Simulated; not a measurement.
BiB2Sb as one 4-atom ordering (P-4m2) on the zincblende lattice at its r2SCAN geometry, run at 2 levels of theory. Note: simulated data, non-magnetic, for a generated structure that need not be the stable one.

The r2SCAN input:
```yaml
crystal:
  lattice:
    - [3.7932038826, 0.0, 0.0]
    - [0.0, 3.7932038826, 0.0]
    - [0.0, 0.0, 5.3645596176]
  atoms:
    - { symbol: Sb, position: [0.0, 0.0, 0.0] }
    - { symbol: B, position: [0.0, 0.5, 0.7618180387] }
    - { symbol: Bi, position: [0.5, 0.5, 0.5] }
    - { symbol: B, position: [0.5, 0.0, 0.2381819613] }
kpoints:
  mp_grid: { grid: [6, 6, 6] }
  band_path:
    path:
      - [0.0, 0.0, 0.0]
      - [0.0, 0.5, 0.0]
      - [0.5, 0.5, 0.0]
      - [0.0, 0.0, 0.5]
      - [0.0, 0.5, 0.5]
      - [0.5, 0.5, 0.5]
      - [0.0, 0.0, 0.2]
      - [0.0, 0.0, 0.05]
    npoints: 1
hamiltonian:
  xc: r2scan
scf:
  occupations: { method: fixed }
  n_extra_bands: 5
output:
  forces: true
  stress: true
  eigenvalues: true
```

Main results, then, where recorded, the levels near the gap in eV from the Fermi energy (columns number the bands from 0), one row a point of the path (Γ, X, M, Z, R, A, Γ–Z (0.40), Γ–Z (0.10)):
```
Crystal: 4 atoms, lattice volume = 77.187 Å³
Symmetry: 8 space group operations
Space group: P-4m2 (ITA 115)
```
```
Basis set: ecut = 500 eV, 1923 PW (Γ)
k-points: 40 of 216 (time reversal used)
SCF 1 converged in 6 iterations: F = -19221.104595 eV  dr2 = 8.90e-8
Free energy (F): -19221.104595 eV
Fermi energy:    10.578282 eV
--- Forces (eV/Å), atoms counted from 1 ---
  atom   1  Sb      0.00000      0.00000      0.00000
  atom   2  B       0.00000      0.00000    -0.00109
  atom   3  Bi      0.00000      0.00000      0.00000
  atom   4  B       0.00000      0.00000      0.00109
--- Stress (GPa, compression-positive) ---
       -0.003120       0.000000       0.000000
        0.000000      -0.003120       0.000000
        0.000000       0.000000      -0.008200
  P = ⅓ Tr σ = -0.0048 GPa (-0.048 kbar)
```
```tsv
band_14	band_15	band_16	band_17	band_18	band_19	band_20
-3.834	-0.129	0.000	0.000	0.960	1.184	1.757
-4.649	-4.574	-2.203	-1.540	2.387	2.753	4.888
-4.009	-3.775	-3.775	-3.560	0.798	0.920	0.920
-2.810	-2.810	-2.190	-2.190	0.910	1.652	3.201
-2.142	-1.796	-1.702	-1.392	0.810	1.533	4.042
-4.944	-4.944	-4.631	-4.532	3.965	4.300	4.300
-3.625	-1.344	-0.737	-0.737	0.748	1.796	2.460
-3.821	-0.238	-0.060	-0.060	0.882	1.300	1.831
```

The r2SCAN gap is indirect, 0.75 eV (Γ to Γ–Z (0.40 of the way from Γ)), below the direct gap of 0.94 eV at Γ–Z (0.10 of the way from Γ).

Question: In the first input these blocks are replaced (the band path and keys that only write files left aside):
```yaml
kpoints:
  mp_grid: { grid: [4, 4, 4] }
hamiltonian:
  xc: hse06
```
What comes out?

Answer:
```
Basis set: ecut = 420 eV, 1489 PW (Γ)
k-points: 18 of 64 (time reversal used)
SCF 1 stopped early in 4 iterations: F = -19190.381631 eV  dr2 = 2.55e-6
Exchange kernel: α = 0.2500, screened, ω = 0.2079 Å⁻¹, Wigner–Seitz truncation, v(0) = 1034.7817 eV·Å³, q-mesh 4×4×4
SCF 2 stopped early in 7 iterations: F = -19198.774919 eV  dr2 = 6.23e-7
hybrid outer 1: dexx = +9.283e-3 eV, tail = 3.39e-5 eV
SCF 3 converged in 5 iterations: F = -19198.774903 eV  dr2 = 9.73e-10
hybrid outer 2: dexx = +5.553e-7 eV, tail = 9.45e-9 eV, Δε = 1.29e-3 eV, ΔF = 2.72e-4 eV/Å
Free energy (F): -19198.774903 eV
Fermi energy:    10.313098 eV
--- Forces (eV/Å), atoms counted from 1 ---
  atom   1  Sb      0.00000      0.00000      0.00000
  atom   2  B       0.00000      0.00000    -0.04468
  atom   3  Bi      0.00000      0.00000      0.00000
  atom   4  B       0.00000      0.00000      0.04468
--- Stress (GPa, compression-positive) ---
       -1.228759       0.000000       0.000000
        0.000000      -1.228759       0.000000
        0.000000       0.000000      -2.238400
  P = ⅓ Tr σ = -1.5653 GPa (-15.653 kbar)
```
```tsv
band_14	band_15	band_16	band_17	band_18	band_19	band_20
-3.986	-0.083	0.000	0.000	1.324	1.624	2.321
-4.820	-4.756	-2.283	-1.574	2.898	3.267	5.393
-4.155	-3.903	-3.903	-3.669	1.189	1.277	1.277
-2.908	-2.908	-2.249	-2.249	1.341	2.044	3.704
-2.218	-1.834	-1.724	-1.424	1.290	2.018	4.578
-5.145	-5.145	-4.825	-4.701	4.575	4.731	4.731
-3.766	-1.297	-0.738	-0.738	1.140	2.218	2.973
-3.972	-0.186	-0.058	-0.058	1.267	1.713	2.396
```
The HSE06 gap is indirect, 1.14 eV (Γ to Γ–Z (0.40 of the way from Γ)), below the direct gap of 1.32 eV at Γ. The mean pressure at these positions is -1.6 GPa, compression counted positive. (The program warns that its thresholds are loose for a hybrid's stress.)

The hybrids run on coarser meshes, which limits their stresses and small splittings of levels.

Totals of different functionals can't be compared.

Spin-orbit coupling is left out; in compounds of Pb, Bi, Tl or Hg it can lower a gap by up to about 1 eV, split its edges or invert the bands.

The meshes of the hybrids are coarse, so their gaps aren't converged to the digits shown.

Cost: 5 timed runs behind this (inputs of 4 atoms) took 6.3 to 68 s of wall time each (median 15 s), on 2 threads (processor not recorded). Among them: r2SCAN single point, 9.1 s; r2SCAN relaxation, 22 s; HSE06 single point, 68 s. The times give a sense of scale, and aren't a controlled comparison. The program was a development build.
